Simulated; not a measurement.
GeSe built on the wurtzite prototype, relaxed with r2SCAN, was run in a PAW code under altered settings. All numbers are computed, without spin polarisation but where a row says otherwise.

```xyz
4
Lattice="4.7591 0.0000 0.0000 -2.3795 4.1215 0.0000 0.0000 0.0000 5.8307" Properties=species:S:1:pos:R:3 pbc="T T T"
Ge    0.0000    2.7477   -0.1854
Ge    2.3795    1.3738    2.7299
Se    0.0000    2.7477    2.3719
Se    2.3795    1.3738    5.2872
```

The base run's other keys:
```yaml
kpoints:
  mp_grid: { grid: [6, 6, 2] }
hamiltonian:
  xc: hse06
scf:
  occupations: { method: fixed }
  n_extra_bands: 5
```

It takes 21 iterations with 2197 plane waves at 420 eV and 14 k points, and leaves a mean stress of +0.80 GPa. The gap over this mesh is 1.275 eV. It ran on 4 threads of Intel(R) Xeon(R) Platinum 8488C (Sapphire Rapids), with other jobs on the host.

Outcomes, with energy and stress as changes against the base:
```csv
setting,outcome,ΔF (meV/atom),Δ mean stress (GPa),gap on the mesh (eV),iterations,wall time
"PBE hybrid, exx coeff 0.2, unscreened",converged,–,+0.2,1.696,17,44 s
"PBE hybrid, exx coeff -0.2, omega 0.3 1/Å",refused,–,–,–,–,0.02 s
scf.max_iter: 1,not converged,–,–,–,1,2.4 s
```
A dash marks a value that wasn't obtained or can't be compared. Stress is positive in compression. The base took 48 s. The base's mesh is coarse for a hybrid, so its own values aren't converged.

- PBE hybrid, exx coeff 0.2, unscreened. That is 20 % exact exchange, at all ranges, against HSE06's 25 % screened at 0.208 1/Å. The mean stress moves by +0.2 GPa and the gap on the mesh by +0.421 eV (to 1.696). Totals of different functionals aren't comparable.
- PBE hybrid, exx coeff -0.2, omega 0.3 1/Å. The input is refused before any iteration. Error: invalid value for `hamiltonian.xc.exx.coeff`: must be finite and in (0, 1]; got -0.2
- scf.max_iter: 1. No converged result was reached. It stopped after 1 iteration; the base needs 21. Nothing that it printed is a property of the solid. Error: did not converge after 1 iteration: dr2 = 2.79e-2 (threshold 1.00e-7), under the density mixer `msr1`, which `scf.mixing.algorithm: auto` chose by the deck's other keys (type `scf.mixing.algorithm: msr1` to keep it); this SCF is the semilocal warm-up of a hybrid solve, ahead of its exchange loop […]

The runs are scalar-relativistic, without spin-orbit coupling.

The program warns that its thresholds are loose for a hybrid's stress.

The meshes of the hybrids are coarse, so their gaps aren't converged to the digits shown.
